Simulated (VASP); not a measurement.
Pd (an interface model):

```xyz
11
Lattice="2.7850 0.0000 0.0000 -1.3925 2.4118 0.0000 0.0000 0.0000 25.0804" Properties=species:S:1:pos:R:3 pbc="T T T"
Pd    0.0000    0.0000    0.0113
Pd    0.0000    1.6079    2.2995
Pd    1.3925    0.8039    4.5718
Pd    0.0000    0.0000    6.8473
Pd    0.0000    1.6079    9.1226
Pd    1.3925    0.8039   11.4002
Pd    0.0000    0.0000   13.6778
Pd    0.0000    1.6079   15.9531
Pd    1.3925    0.8039   18.2285
Pd    0.0000    0.0000   20.5008
Pd    0.0000    1.6079   22.7890
```

The cell was built by a generator and needn't be a form met in nature.

Base run:

```yaml
Program: VASP 6.6.1
Functional: PBE
Potentials_or_basis: VASP PAW PBE potentials, release 64 (Pd)
Cutoff: 520 eV
k_mesh: 19 × 19 × 4
Occupations: gaussian, width 0.6 eV
Spin: no spin polarisation
```

Its results: band gap on the k mesh none (metal or under the smearing width); pressure 1.2 GPa; largest force 0.039 eV/Å.

Question: The run is repeated on the same cell with these changes: k mesh from 19 × 19 × 4 to 28 × 28 × 5; occupations from gaussian, width 0.6 eV to methfessel-paxton, width 0.1 eV. What comes out?

Answer: Band gap on the k mesh none (metal or under the smearing width); pressure -0.2 GPa; largest force 0.010 eV/Å.

Time and hardware: of two timed runs behind this (PBE single point; inputs of 11 atoms), the shorter took 3.8 min of wall time and the longer 15 min, on 8 MPI ranks of AMD EPYC 9R45 (Zen 5). Launch command: `mpirun -np 8 vasp_std > vasp.out`. The hosts were shared with other jobs, which can slow a run.
